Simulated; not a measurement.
**ZrN and its competing phases**

These are results of DFT PBE, scalar-relativistic, plane waves, PAW, not measurements. Settings: cutoff 420 eV, Γ-centred meshes spaced at most about 0.3 Å⁻¹, and about 0.25 Å⁻¹ or finer for metals (2π included), Gaussian smearing. No spin polarisation.

The zero of energy is the elements' standard structures at the same level (N₂ as a molecule); no fitted shifts are applied.

Temperature and zero-point effects are left out. Weakly bound directions are ill-defined at this level, which has no dispersion term (C2/m), and this can change margins and order among such cells.

The competitors are the elements and 4 reference phases of this chemical system (from databases or known types: Zr2N, Zr3N2, Zr3N4, ZrN), relaxed at the same level; other known phases may be missing.

The candidate was reached from: 5-, 6-connected net, elements by coordination, changed on relaxing.

```cif
data_structure
_symmetry_space_group_name_H-M 'C2/m'
_symmetry_Int_Tables_number 12
_cell_length_a 5.9861
_cell_length_b 3.4528
_cell_length_c 8.3870
_cell_angle_alpha 90.000
_cell_angle_beta 101.085
_cell_angle_gamma 90.000
_cell_volume 170.11
loop_
_atom_site_label
_atom_site_type_symbol
_atom_site_symmetry_multiplicity
_atom_site_Wyckoff_symbol
_atom_site_fract_x
_atom_site_fract_y
_atom_site_fract_z
_atom_site_occupancy
Zr1 Zr 4 i 0.88450 0.00000 0.19382 1
N1 N 4 i 0.93274 0.50000 0.74701 1
```

Q: Where does it stand against these competitors?

A: Not the lowest form: another structure of the same formula lies lower. Its formation energy is -0.997 eV/atom. The lowest competing phase at this composition is this:

| phase | space group | source | share of atoms | ΔE_f (eV/atom) |
| --- | --- | --- | --- | --- |
| ZrN | Fm-3m (No. 225) | textbook type | 1.0000 | -1.732 |

The candidate lies 0.73 eV/atom above this phase. The candidate matches no cell in the subsets of the Crystallography Open Database and the Materials Project at hand. The margin is far too high for a likely synthesis.
